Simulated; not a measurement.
# 87Sr nuclear quadrupole resonance in Sr3Ti2O7 at a changed volume

Cell: a COD entry, relaxed with PBE at fixed cell and then changed (volume scaled by 1.04, ions relaxed).

Space group I4/mmm (No. 139); a = 3.9503, c = 20.6685 Å.

```
site  Wyckoff  site symmetry       x       y       z
 Sr1       2b          4/mmm  0.0000  0.0000  0.5000
 Sr2       4e            4mm  0.0000  0.0000  0.3160
  Ti       4e            4mm  0.0000  0.0000  0.0976
  O6       2a          4/mmm  0.0000  0.0000  0.0000
  O7       4e            4mm  0.0000  0.0000  0.1930
  O9       8g           2mm.  0.0000  0.5000  0.0963
```

One atom of each set is listed; the run and its k-mesh use a cell of 12 atoms with edges of 10.71, 10.71, 10.71 Å.

The numbers come from a DFT calculation (PBE, plane waves and PAW, scalar-relativistic, 420 eV cutoff, Γ-centred 11×11×11 k-points, Fermi–Dirac smearing 0.02 eV).

87Sr: I = 9/2, Q = 305.0 mb (year-2017 value). Static lattice, zero field.

Sites with a gradient: Sr1 (1 atom; 12 O at 2.79–2.80 Å); Sr2 (2 atoms; 9 O at 2.54–2.80 Å).

Problem. The simulated spectrum has lines at 0.407, 0.813, 1.11, 1.22, 1.63, 2.23, 3.34, 4.45 MHz. Sort them into the sets that belong together, and say which site each set most likely comes from.

Solution. For I = 9/2 and η = 0 the lines are |C_Q|/24 times 1, 2, 3 and 4; η shifts the lowest up most. Sr1: 0.407, 0.813, 1.22, 1.63 MHz (|C_Q| = 9.76 MHz, η = 0.00). Sr2: 1.11, 2.23, 3.34, 4.45 MHz (|C_Q| = 26.7 MHz, η = 0.00).

The sites follow from the calculation. An axis of threefold or higher order runs through Sr1 and Sr2, so V_zz lies along it and η is zero. Like point charges on the first shell alone (each adding as 1/d³) would give the same order.

Without spin–orbit coupling (the program notes it for Sr) the gradients can shift by some per cent, and by up to a factor of two, as the program warns.

Run time: the run behind this (12 atoms in its input) took 1.9 min on 4 threads of Arm Neoverse V1, with a peak memory of 1.3 GiB. The command was `dft run input.yaml --threads 4 --pin off --max-ram 8192MiB --backend cpu --events-out ev --progress --plain --runs-dir out`. The host was shared, so the time is rough. The program was a development build.
